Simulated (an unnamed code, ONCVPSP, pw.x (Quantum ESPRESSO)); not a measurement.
# From atom to crystal: ONCV potential for calcium

| Property | Result |
| --- | --- |
| Element | calcium |
| Generator | ONCVPSP 4.0.1.1 (patched build) |
| Type | optimised norm-conserving Vanderbilt (ONCV) |
| Functional | PBE |
| Relativity | scalar-relativistic |
| Frozen core | [Ne] |
| Valence charge | 10 |
| Reference configuration | 3s2 3p6 4s2 |
| Partial waves | 3s+4s: rc 2.20 bohr, ncon 3, nbas 6, qcut 6.5 1/bohr, 2 projectors; 3p: rc 1.35 bohr, ncon 4, nbas 9, qcut 6.1 1/bohr, 3 projectors, debl 2.2 Ha; d scattering state at 0.07 Ha: rc 1.95 bohr, ncon 5, nbas 10, qcut 5.3 1/bohr, 2 projectors, debl 2.8 Ha |
| Local potential | polynomial inside 1.30 bohr (lpopt 5, dvloc0 4 Ha) |
| Core correction | Teter function, fcfact 2.25, rcfact 1.05 |

In the d channel the program set the typed energies aside and used -0.072, 2.728 Ha.

Atomic tests: cutoffs needed: 14 Ha and 17 Ha (the cutoffs (Ha) at which the residual kinetic energy of the hardest occupied pseudo-wave falls to 1 and 0.1 mHa per electron) The cutoffs count occupied waves only; projector 2 of the d channel, the hardest unoccupied one, needs 111 Ha at the loose tolerance.; ghost test: ghosts flagged at negative energy: s at -92.0 eV; GHOST(+) flagged for s at 275.5 eV; a true bound ghost makes a file unfit for plane-wave use; largest excitation error: -4.6 meV (all-electron minus pseudo) for 3s2 3p6 4s0, out of 4 test configurations.

Crystal test: diamond Ca in pw.x 7.5, no spin, 8³ k-points, Fermi–Dirac smearing 0.01 Ry, cutoffs 50/200 Ry. The reference is all-electron LAPW (unnamed code) with the same functional, mesh and smearing; V0 and B0 come from Birch–Murnaghan fits to the pressures at five volumes. Errors are pseudo minus all-electron; Δ is the rms difference of the E(V) curves that follow from these fits, minima aligned, over ±6 % about the mean V0. Mesh and smearing are coarse, so the numbers serve the comparison and aren't converged zero-temperature values; the lattice is a test structure that the element need not adopt.

```tsv
V (Å³/atom)	P all-electron (GPa)	P pseudo (GPa)
75.454	0.23	-430.08
77.439	0.11	-418.66
79.425	-0.00	-408.45
81.411	-0.10	-398.42
83.396	-0.19	-388.86
```

All-electron: a0 = 8.595 Å (V0 = 79.37 Å³/atom), B0 = 4.2 GPa.

Pseudopotential: converged, but broken (pressure over 100 GPa off). The pressure does not cross zero within the volumes sampled, so no fit is given. The pseudo pressure rises with volume over the whole range, a mechanical instability. Note: ghosts flagged at negative energy: s at -92.0 eV; GHOST(+) flagged for s at 275.5 eV. A true bound ghost makes a file unfit for plane-wave use. A pressure error of this size marks a broken potential; the numbers have no physical meaning.

Question: At the middle volume, how do free energy and pressure move when the wave cutoff is lowered (ecutrho kept at four times it)?

Answer:

```
cutoff (Ry)  shift of F (meV/atom)  shift of P (GPa)
         22              +116972.0           +354.91
         30              +113262.6           +386.91
         40               +74376.0            +10.36
```

Input at the middle volume:

```
&control
  calculation='scf', prefix='x', pseudo_dir='./', outdir='./tmp', tstress=.true., disk_io='low'
/
&system
  ibrav=0, nat=2, ntyp=1, ecutwfc=50, ecutrho=200, nbnd=18,
  occupations='smearing', smearing='fd', degauss=0.01
/
&electrons
  conv_thr=1e-09, mixing_beta=0.4, electron_maxstep=70
/
ATOMIC_SPECIES
Ca 1.0 Ca.UPF
CELL_PARAMETERS angstrom
  0.00000000 4.29852121 4.29852121
  4.29852121 0.00000000 4.29852121
  4.29852121 4.29852121 0.00000000
ATOMIC_POSITIONS crystal
Ca 0.0000 0.0000 0.0000
Ca 0.2500 0.2500 0.2500
K_POINTS automatic
8 8 8 0 0 0
```

```bash
pw.x < Ca.scf.in > Ca.scf.out
```

Lines of the output:

```
Message from routine setup:
     using ibrav=0 with symmetry is DISCOURAGED, use correct ibrav instead
     lattice parameter (alat)  =      11.4877  a.u.
     unit-cell volume          =    1071.9729 (a.u.)^3
     number of electrons       =        20.00
     number of Kohn-Sham states=           18
     kinetic-energy cutoff     =      50.0000  Ry
     charge density cutoff     =     200.0000  Ry
     scf convergence threshold =      1.0E-09
     Exchange-correlation= PBE
     number of k points=    29  Fermi-Dirac smearing, width (Ry)=  0.0100
     iteration #  1     ecut=    50.00 Ry     beta= 0.40
     total energy              =    -167.02296133 Ry
     estimated scf accuracy    <       4.32344132 Ry
     iteration #  2     ecut=    50.00 Ry     beta= 0.40
     total energy              =    -167.11082970 Ry
     estimated scf accuracy    <       0.57621291 Ry
     iteration #  3     ecut=    50.00 Ry     beta= 0.40
     total energy              =    -167.23691444 Ry
     estimated scf accuracy    <       0.05366829 Ry
     iteration #  4     ecut=    50.00 Ry     beta= 0.40
     total energy              =    -167.23406336 Ry
     estimated scf accuracy    <       0.02197689 Ry
     iteration #  5     ecut=    50.00 Ry     beta= 0.40
     total energy              =    -167.23988795 Ry
     estimated scf accuracy    <       0.00044239 Ry
     iteration #  6     ecut=    50.00 Ry     beta= 0.40
     c_bands:  1 eigenvalues not converged
     total energy              =    -167.23991956 Ry
     estimated scf accuracy    <       0.00002620 Ry
     iteration #  7     ecut=    50.00 Ry     beta= 0.40
     total energy              =    -167.23992690 Ry
     estimated scf accuracy    <       0.00000104 Ry
     iteration #  8     ecut=    50.00 Ry     beta= 0.40
     total energy              =    -167.23992717 Ry
     estimated scf accuracy    <       0.00000012 Ry
     iteration #  9     ecut=    50.00 Ry     beta= 0.40
     total energy              =    -167.23992720 Ry
     estimated scf accuracy    <          2.4E-09 Ry
     iteration # 10     ecut=    50.00 Ry     beta= 0.40
     the Fermi energy is    -2.1784 ev
!    total energy              =    -167.23992720 Ry
     estimated scf accuracy    <          2.9E-11 Ry
     smearing contrib. (-TS)   =      -0.00000000 Ry
     The total energy is F=E-TS. E is the sum of the following terms:
     one-electron contribution =    -150.76387817 Ry
     hartree contribution      =      75.10785186 Ry
     xc contribution           =     -25.26875141 Ry
     ewald contribution        =     -66.31514949 Ry
     convergence has been achieved in  10 iterations
          total   stress  (Ry/bohr**3)                   (kbar)     P=    -4084.51
```

The run at the middle volume (29 k-points, 10 iterations) took about 2.6 min on one core of a shared host (Neoverse-N1, 64 threads, 124 GiB, load 63).
